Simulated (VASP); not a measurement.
# GaBi in VASP: one cell, several levels of theory, part 3 of 3

The system is GaBi in the zincblende structure, a generated structure that needn't be the ground state.

VASP 6.6.1, plane waves, PAW. The steps go on from the part before.

**6. Single point with PBE+SOC**

File INCAR:

```
ENCUT = 520.000000
SIGMA = 0.020000
EDIFF = 1.00e-07
GGA = PE
PREC = Accurate
IBRION = -1
ISIF = 2
ISMEAR = -1
NBANDS = 39
NELM = 120
NSW = 0
LASPH = .TRUE.
LCHARG = .FALSE.
LWAVE = .FALSE.
LSORBIT = .TRUE.
GGA_COMPAT = .FALSE.
LREAL = .FALSE.
MAGMOM = 0.0 0.0 0.0 0.0 0.0 0.0
```

File KPOINTS:

```
KPOINTS created by Atomic Simulation Environment
0
Gamma
8 8 8
0 0 0
```

File KPOINTS_OPT:

```
special points
6
Reciprocal
0.0000000000 0.0000000000 0.0000000000 1
0.5000000000 0.0000000000 0.5000000000 1
0.5000000000 0.2500000000 0.7500000000 1
0.3750000000 0.3750000000 0.7500000000 1
0.5000000000 0.5000000000 0.5000000000 1
0.6250000000 0.2500000000 0.6250000000 1
```

File POSCAR:

```
Ga Bi
 1.0000000000000000
    -0.0000000000000000    3.1789070328371611    3.1789070328371611
     3.1789070328371611    0.0000000000000000    3.1789070328371611
     3.1789070328371611    3.1789070328371611    0.0000000000000000
 Ga  Bi
   1   1
Cartesian
  0.0000000000000000 -0.0000000000000000 -0.0000000000000000
  1.5894535164185803  1.5894535164185803  1.5894535164185803
```

OSZICAR:

```text
N       E                     dE             d eps       ncg     rms          rms(c)
DAV:   1     0.282631785431E+03    0.28263E+03   -0.14156E+04  3554   0.206E+03
DAV:   2     0.299471078777E+02   -0.25268E+03   -0.24565E+03  3414   0.549E+02
DAV:   3    -0.585411855544E+01   -0.35801E+02   -0.35403E+02  3876   0.184E+02
DAV:   4    -0.751418526658E+01   -0.16601E+01   -0.16565E+01  4040   0.430E+01
DAV:   5    -0.759129840443E+01   -0.77113E-01   -0.77103E-01  4947   0.833E+00    0.179E+00
DAV:   6    -0.755777447367E+01    0.33524E-01   -0.60138E-02  5090   0.349E+00    0.105E+00
DAV:   7    -0.754663733428E+01    0.11137E-01   -0.33955E-02  4284   0.164E+00    0.574E-01
DAV:   8    -0.754727567191E+01   -0.63834E-03   -0.39086E-03  4291   0.708E-01    0.202E-01
DAV:   9    -0.754783442849E+01   -0.55876E-03   -0.76307E-04  4176   0.264E-01    0.596E-02
DAV:  10    -0.754813128923E+01   -0.29686E-03   -0.39085E-04  3924   0.215E-01    0.126E-02
DAV:  11    -0.754815206391E+01   -0.20775E-04   -0.53462E-05  4192   0.855E-02    0.681E-03
DAV:  12    -0.754815514078E+01   -0.30769E-05   -0.74390E-06  4348   0.304E-02    0.379E-03
DAV:  13    -0.754815592682E+01   -0.78604E-06   -0.17041E-06  3873   0.110E-02    0.120E-03
DAV:  14    -0.754815591592E+01    0.10903E-07   -0.37836E-07  3768   0.794E-03
   1 F= -.75481559E+01 E0= -.75479598E+01  d E =-.392263E-03  mag=     0.0000    -0.0000    -0.0000
       N       E                     dE             ncg
DAV:   1     0.322127208179E+03   -0.41751E+04      504
DAV:   2    -0.117348913972E+04   -0.14956E+04      468
DAV:   3    -0.138502504074E+04   -0.21154E+03      546
DAV:   4    -0.139473693487E+04   -0.97119E+01      578
DAV:   5    -0.139513682678E+04   -0.39989E+00      690
DAV:   6    -0.139514800988E+04   -0.11183E-01      680
DAV:   7    -0.139514832552E+04   -0.31564E-03      714
DAV:   8    -0.139514833587E+04   -0.10356E-04      712
DAV:   9    -0.139514833623E+04   -0.35315E-06      650
DAV:  10    -0.139514833624E+04   -0.13968E-07      376
```

From OUTCAR:

```text
k-points           NKPTS =     43   k-points in BZ     NKDIM =     43   number of bands    NBANDS=     39

   NELECT =      28.0000    total number of electrons

   dimension x,y,z NGX =    36 NGY =   36 NGZ =   36
   dimension x,y,z NGXF=    72 NGYF=   72 NGZF=   72

  energy-cutoff  :      520.00
  volume of cell :       64.25
      direct lattice vectors                 reciprocal lattice vectors
     0.000000000  3.178907033  3.178907033    -0.157286764  0.157286764  0.157286764
     3.178907033  0.000000000  3.178907033     0.157286764 -0.157286764  0.157286764
     3.178907033  3.178907033  0.000000000     0.157286764  0.157286764 -0.157286764

 k-points in reciprocal lattice and weights: KPOINTS created by Atomic Simulation Env
   0.00000000  0.00000000  0.00000000       0.002
   0.12500000  0.00000000  0.00000000       0.008
  -0.12500000  0.00000000  0.00000000       0.008
   0.25000000  0.00000000  0.00000000       0.008
  -0.25000000  0.00000000  0.00000000       0.008
   0.37500000  0.00000000  0.00000000       0.008
  -0.37500000  0.00000000  0.00000000       0.008
   0.50000000  0.00000000  0.00000000       0.008
[... 35 more k-points ...]

 E-fermi :   4.4985

 k-point     1 :       0.0000    0.0000    0.0000
  band No.  band energies     occupation
      1     -19.7165      1.00000
      2     -19.7165      1.00000
      3     -19.7165      1.00000
      4     -19.7165      1.00000
      5     -16.7781      1.00000
      6     -16.7781      1.00000
      7     -16.7529      1.00000
      8     -16.7529      1.00000
      9     -16.7529      1.00000
     10     -16.7529      1.00000
     11     -10.8419      1.00000
     12     -10.8419      1.00000
     13     -10.8419      1.00000
     14     -10.8419      1.00000
     15     -10.4032      1.00000
     16     -10.4032      1.00000
     17     -10.3778      1.00000
     18     -10.3778      1.00000
     19     -10.3778      1.00000
     20     -10.3778      1.00000
     21      -7.6440      1.00000
     22      -7.6440      1.00000
     23       2.7278      1.00000
     24       2.7278      1.00000
     25       3.2109      1.00000
     26       3.2109      1.00000
     27       5.1625      0.00000
     28       5.1625      0.00000
     29       5.1625      0.00000
     30       5.1625      0.00000
     31       7.0664      0.00000
     32       7.0664      0.00000
     33       7.4038      0.00000
     34       7.4038      0.00000
     35       7.4038      0.00000
     36       7.4038      0.00000
     37       9.5153      0.00000
     38       9.5153      0.00000
     39      13.3484      0.00000

 k-point     2 :       0.1250    0.0000    0.0000
  band No.  band energies     occupation
      1     -19.7164      1.00000
      2     -19.7162      1.00000
      3     -19.7158      1.00000
      4     -19.7158      1.00000
      5     -16.7772      1.00000
      6     -16.7772      1.00000
      7     -16.7531      1.00000
      8     -16.7531      1.00000
      9     -16.7519      1.00000
     10     -16.7512      1.00000
     11     -10.8442      1.00000
     12     -10.8436      1.00000
     13     -10.8436      1.00000
     14     -10.8393      1.00000
     15     -10.4042      1.00000
     16     -10.4042      1.00000
     17     -10.3799      1.00000
     18     -10.3799      1.00000
     19     -10.3787      1.00000
     20     -10.3751      1.00000
     21      -7.5142      1.00000
     22      -7.5142      1.00000
     23       1.5831      1.00000
     24       1.5831      1.00000
     25       3.4070      1.00000
     26       3.4070      1.00000
     27       4.8766      0.00000
     28       4.8822      0.00000
     29       5.0837      0.00000
     30       5.0837      0.00000
     31       7.3581      0.00000
     32       7.3581      0.00000
     33       7.7508      0.00000
     34       7.7747      0.00000
     35       7.7946      0.00000
     36       7.7946      0.00000
     37      10.4099      0.00000
     38      10.4099      0.00000
     39      12.3218      0.00000

 k-point     3 :      -0.1250    0.0000    0.0000
  band No.  band energies     occupation
      1     -19.7164      1.00000
      2     -19.7162      1.00000
      3     -19.7158      1.00000
      4     -19.7158      1.00000
      5     -16.7772      1.00000
      6     -16.7772      1.00000
      7     -16.7531      1.00000
      8     -16.7531      1.00000
      9     -16.7519      1.00000
     10     -16.7512      1.00000
     11     -10.8442      1.00000
     12     -10.8436      1.00000
     13     -10.8436      1.00000
     14     -10.8393      1.00000
     15     -10.4042      1.00000
     16     -10.4042      1.00000
     17     -10.3799      1.00000
     18     -10.3799      1.00000
     19     -10.3787      1.00000
     20     -10.3751      1.00000
     21      -7.5142      1.00000
     22      -7.5142      1.00000
     23       1.5831      1.00000
     24       1.5831      1.00000
     25       3.4070      1.00000
     26       3.4070      1.00000
     27       4.8766      0.00000
     28       4.8822      0.00000
     29       5.0837      0.00000
     30       5.0837      0.00000
     31       7.3581      0.00000
     32       7.3581      0.00000
     33       7.7508      0.00000
     34       7.7747      0.00000
     35       7.7946      0.00000
     36       7.7946      0.00000
     37      10.4099      0.00000
     38      10.4099      0.00000
     39      12.3025      0.00000

[... the tables of k-points 4 to 43 left out ...]

  Total        0.9561837      0.9561837      0.9561837     -0.0000000      0.0000000     -0.0000000
  in kB       23.8445125     23.8445125     23.8445125     -0.0000000      0.0000000     -0.0000000
  external PRESSURE =      23.8445125 kB  Pullay stress =       0.0000000 kB

 POSITION                                       TOTAL-FORCE (eV/Angst)
 -----------------------------------------------------------------------------------
      0.00000      0.00000      0.00000         0.000000      0.000000      0.000000
      1.58945      1.58945      1.58945        -0.000000     -0.000000     -0.000000
 -----------------------------------------------------------------------------------
    total drift:                                0.000000      0.000000      0.000000

  FREE ENERGIE OF THE ION-ELECTRON SYSTEM (eV)
  ---------------------------------------------------
  free  energy   TOTEN  =        -7.5481559159 eV

  energy  without entropy=       -7.5477636531  energy(sigma->0) =       -7.54795978
```

The levels at the points of KPOINTS_OPT are read from vasprun.xml.

Levels at the named points, in eV from the top of band v (v: the last filled band by count, c: the next):

```tsv
point	v−2	v	c	c+2
Γ	-1.95	0.00	0.00	1.90
X	-3.50	-2.68	0.31	0.43
W	-3.54	-3.28	2.04	2.97
K	-3.72	-2.56	0.55	2.67
L	-2.36	-1.22	-0.90	2.96
U	-3.72	-2.56	0.55	2.67
```

At the PBE+SOC level the bands overlap by 0.90 eV: a metal or semimetal. The pressure is 2.38 GPa; the forces vanish within 0.01 eV/Å.

**7. What came out**

The summary covers parts 1 to 3.

```
  level  gap (eV)  pressure (GPa)  unnamed: gap (eV)  unnamed: pressure (GPa)
    PBE     -0.39            1.82             -0.38                    1.82
 r2SCAN     -0.17           -0.09             -0.16                   -0.09
    LDA     -0.46           -1.66             -0.47                   -1.76
 PBEsol     -0.43           -0.43             -0.43                   -0.40
PBE+SOC     -0.90            2.38             -0.90                    2.35
```

A negative gap is an overlap of bands.

No gap over 0.02 eV opens at any of these levels. The PBE bands overlap with and without spin-orbit coupling. Leaving spin-orbit runs aside: At this one volume the pressure spans -1.7 GPa (LDA) to 1.8 GPa (PBE): PBE wants the largest cell and LDA the smallest. The two programs agree on the overlap of the bands within 0.02 eV, far less than the spread between functionals. The two codes have different PAW datasets and cutoffs. LDA means the Perdew–Zunger form in VASP and the Perdew–Wang form in the unnamed code.
